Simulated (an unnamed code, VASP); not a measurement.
## GaH6: VASP beside the unnamed code

```xyz
7
Lattice="-3.1778 3.1778 3.1778 3.1778 -3.1778 3.1778 3.1778 3.1778 -3.1778" Properties=species:S:1:pos:R:3 pbc="T T T"
Ga    0.0000    0.0000    0.0000
H     1.5889    3.1778    0.0000
H     1.5889    0.0000    3.1778
H     0.0000    1.5889    3.1778
H     3.1778    1.5889    0.0000
H     3.1778    0.0000    1.5889
H     0.0000    3.1778    1.5889
```

Alike in both runs: task relaxation of cell and atoms; functional PBE; k mesh 4 × 4 × 4; occupations gaussian, width 0.1 eV; no spin polarisation.

|  | VASP | unnamed code |
| --- | --- | --- |
| version | VASP 6.6.1 | unnamed code |
| potentials or method | VASP PAW PBE potentials, release 64 (Ga_d, H) | scalar-relativistic, plane waves, PAW |
| plane-wave cutoff (eV) | 600 | 420 |
| valence electrons in the cell | 19 | 19 |

|  | VASP | unnamed code | unnamed code less VASP |
| --- | --- | --- | --- |
| gap on the k mesh at the Fermi level, each at its own relaxed structure (eV) | none | none | - |
| relaxed volume (Å³/atom) | 5.36 | 5.37 | +0.009 |
| relaxed cell length with the largest relative difference (Å) | 3.652 | 3.654 | +0.0020 |
| energy change over the relaxation (meV/atom) | -838 | -838 | 0.0 |

A gap of «none» marks a metal or a gap that the smearing closes.

Caveats: the volume moved by over 15 % (VASP).

Time and hardware:

- unnamed code: 10 s of wall time on 1 thread of an Arm Neoverse V2, started by `dft run input.yaml --threads 1 --pin off --max-ram 2048MiB --backend cpu --events-out ev --progress --plain --runs-dir out`.

Each time is that of a single run on a host shared with other jobs, which can slow it. The unnamed code's time covers its whole relaxation, of 10 steps. The unnamed code was a development build.
